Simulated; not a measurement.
Level of theory: DFT PBE, scalar-relativistic, plane waves, PAW. All cells share a 420 eV cutoff and Γ-centred k meshes spaced at most about 0.3 Å⁻¹ (about 0.25 or finer for metals, 2π included). No spin polarisation.

Temperature and zero-point effects are left out.

Two relaxed structures of Sb3S2:

A.

```cif
data_structure
_symmetry_space_group_name_H-M 'R-3m:H'
_symmetry_Int_Tables_number 166
_cell_length_a 4.0422
_cell_length_b 4.0422
_cell_length_c 28.0304
_cell_angle_alpha 90.000
_cell_angle_beta 90.000
_cell_angle_gamma 120.000
_cell_volume 396.64
loop_
_atom_site_label
_atom_site_type_symbol
_atom_site_symmetry_multiplicity
_atom_site_Wyckoff_symbol
_atom_site_fract_x
_atom_site_fract_y
_atom_site_fract_z
_atom_site_occupancy
Sb1 Sb 3 a 0.00000 0.00000 0.00000 1
Sb2 Sb 6 c 0.33333 0.66667 0.86329 1
S1 S 6 c 0.66667 0.33333 0.72087 1
```

B.

```cif
data_structure
_symmetry_space_group_name_H-M 'P-3m1'
_symmetry_Int_Tables_number 164
_cell_length_a 3.9543
_cell_length_b 3.9543
_cell_length_c 9.8657
_cell_angle_alpha 90.000
_cell_angle_beta 90.000
_cell_angle_gamma 120.000
_cell_volume 133.60
loop_
_atom_site_label
_atom_site_type_symbol
_atom_site_symmetry_multiplicity
_atom_site_Wyckoff_symbol
_atom_site_fract_x
_atom_site_fract_y
_atom_site_fract_z
_atom_site_occupancy
Sb1 Sb 1 a 0.00000 0.00000 0.00000 1
Sb2 Sb 2 d 0.33333 0.66667 0.59041 1
S1 S 2 d 0.33333 0.66667 0.15653 1
```

Task: Which is lower in energy, and by how much?

Result: A is lower, by 21 meV/atom. A has the anti-tetradymite type, space group R-3m (No. 166), 26.4 Å³/atom and no gap on its mesh; B has space group P-3m1 (No. 164), 26.7 Å³/atom and no gap. Counting S atoms around Sb (those within 1.25 times the shortest such distance or 1.15 times the sum of covalent radii, 1.27 where that leaves under three; the shortest distance is added where it exceeds 1.18 times the sum of covalent radii; a slash parts the counts of unlike sites), A has Sb 3 from 3.3 Å/6 and B has Sb 3 from 3.4 Å/6. A and B both hold Sb–Sb nets. In A, Sb on a site of symmetry -3m is surrounded by 6 S at 2.78 Å; Sb on a site of symmetry 3m is surrounded by 3 Sb at 2.88 Å and 3 S at 3.29 Å; around S lie 3 Sb at 2.78 Å and 3 Sb at 3.29 Å. In B, around Sb on a site of symmetry -3m lie 6 S at 2.76 Å; around Sb on a site of symmetry 3m lie 3 Sb at 2.90 Å and 3 S at 3.38 Å; around S lie 3 Sb at 2.76 Å and 3 Sb at 3.38 Å. Both come from invented guesses.

The k mesh leaves some 4 meV/atom of noise in the energy of each metallic cell. Spin–orbit coupling, which can matter for Sb, is left out. In R-3m, P-3m1 an odd number of electrons in the primitive cell allows no gap without spin; a larger cell or a magnetic state could open one. Cells relaxed within their symmetry can be saddle points.
